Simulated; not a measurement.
## Polymorphs of Be2CdS3

Level of theory: DFT PBE, scalar-relativistic, plane waves, PAW. Settings: cutoff 420 eV, Γ-centred meshes spaced at most about 0.3 Å⁻¹, and about 0.25 Å⁻¹ or finer for metals (2π included), Gaussian smearing. No spin polarisation.

Formation energies are uncorrected and refer to the elements' standard structures at the same level.

Temperature and zero-point effects are left out. The comparison covers the computed candidates alone. No dispersion correction is applied, so the spacing and binding between layers, chains or molecules are poorly described (P1 at 21.8 Å³/atom, P-4m2, P-6m2 at 18.7 Å³/atom), and this can change margins and order among such cells. Kohn–Sham gaps at this level usually fall short of measured ones. The zero gap of P1 at 21.8 Å³/atom, P-4m2, I4/mmm may come from the functional, which often closes small gaps. The reference form of S is held partly by dispersion forces, which this level lacks.

Invented guesses were relaxed alike, and ends that match in structure were merged. ΔE counts from the first row. Coordination counts S atoms around Be and Cd (those within 1.25 times the shortest such distance or 1.15 times the sum of covalent radii; a plus sign parts nearer from farther groups; the shortest distance is added where it is long for a bond; a slash parts the counts of unlike sites). The ends were matched against large subsets of the Crystallography Open Database and the Materials Project, so a missing match doesn't prove that a structure is unreported.

```
 #                                        reached from  type and space group  atoms  Å³/atom                         coordination  ΔE (meV/atom)  gap on mesh (eV)  in databases
 1                 a cell proposed by chemical analogy       Cmc2_1 (No. 36)     12     17.5                           Be 4, Cd 4              0              3.08      no match
 2                 a cell proposed by chemical analogy         Imm2 (No. 44)      6     17.6                           Be 4, Cd 4             21              2.68      no match
 3                 a cell proposed by chemical analogy            Cc (No. 9)     12     17.6                           Be 4, Cd 4             27              3.02      no match
 4                 a cell proposed by chemical analogy       I-4m2 (No. 119)      6     17.8                           Be 4, Cd 4             50              2.58      no match
 5  a relaxed cell, shaken at random and relaxed again       Cmc2_1 (No. 36)     12     18.0                           Be 4, Cd 4             65              2.50      no match
 6  a relaxed cell, shaken at random and relaxed again            P1 (No. 1)      6     19.4                         Be 3/4, Cd 4            135              2.40      no match
 7  a relaxed cell, shaken at random and relaxed again            P1 (No. 1)     12     21.8                           Be 4, Cd 4            215              0.00      no match
 8                                 Li2PrO3 type (Cmmm)         Cmmm (No. 65)      6     17.5                         Be 1+2, Cd 6            513              0.57      no match
 9                               Hf2CuSb3 type (P-4m2)       P-4m2 (No. 115)      6     22.9                         Be 1+4, Cd 4            591              0.00      no match
10                              CeAl2Pt3 type (P6/mmm)      P6/mmm (No. 191)      6     17.0               Be 6, Cd 12 from 3.6 Å            946              0.00      no match
11                                         random cell      I4/mmm (No. 139)      6     24.5              Be 2, Cd 4+2 from 3.1 Å           1282              0.00      no match
12                               Sr2Si3Ni type (P-6m2)       P-6m2 (No. 187)      6     18.7                Be 6 from 2.7 Å, Cd 3           1609              0.00      no match
13                                         random cell       P-6m2 (No. 187)      6     18.9  Be 6 from 2.8 Å/12 from 3.5 Å, Cd 6           1630              0.00      no match
```

The lowest: Space group Cmc2_1 (No. 36), orthorhombic, a = 11.039 Å, b = 6.383 Å, c = 5.973 Å. Be is surrounded by 4 S at 2.12–2.14 Å; Cd has 4 S at 2.55–2.56 Å; S on a site of symmetry 1 has 3 Be at 2.12–2.14 Å and 1 Cd at 2.55 Å; S on a site of symmetry m is surrounded by 2 Be at 2.12 Å and 2 Cd at 2.55–2.56 Å. Its energy over the elements is −0.900 eV/atom. It lies below the elements, which doesn't yet make it stable against other compounds or structures. An observed structure of this formula, if there is one, may be missing.

```
Be Cd S
1.0
     5.51951   -3.19167    0.00000
     5.51951    3.19167    0.00000
     0.00000    0.00000    5.97283
Be Cd S
4 2 6
Direct
  0.48551 0.16837 0.50451
  0.83163 0.51449 0.50451
  0.51449 0.83163 0.00451
  0.16837 0.48551 0.00451
  0.17837 0.82163 0.49927
  0.82163 0.17837 0.99927
  0.54857 0.83652 0.36125
  0.16348 0.45143 0.36125
  0.78346 0.21654 0.42422
  0.45143 0.16348 0.86125
  0.83652 0.54857 0.86125
  0.21654 0.78346 0.92422
```

The second: Space group Imm2 (No. 44), orthorhombic, a = 3.616 Å, b = 11.008 Å, c = 5.299 Å. Be is surrounded by 4 S at 2.11–2.16 Å; Cd has 4 S at 2.53–2.54 Å; around S on a site of symmetry m lie 3 Be at 2.12–2.16 Å and 1 Cd at 2.54 Å; S on a site of symmetry mm2 has 2 Be at 2.11 Å and 2 Cd at 2.53 Å. Counting S atoms around Be and Cd, the first and the second both have Be 4, Cd 4. Shaken at random and relaxed again, row 10 falls into row 5, 0.88 eV/atom lower, so it is a saddle point or a shallow minimum. Shaken at random and relaxed again, row 8 falls into row 6, 0.38 eV/atom lower, so it is a saddle point or a shallow minimum. Shaken at random and relaxed again, row 9 falls into row 7, 0.38 eV/atom lower, so it is a saddle point or a shallow minimum. Cells without such a test can be saddle points. Some structure types and database cells were kept out of the candidates from the start, so a known form may be missing.
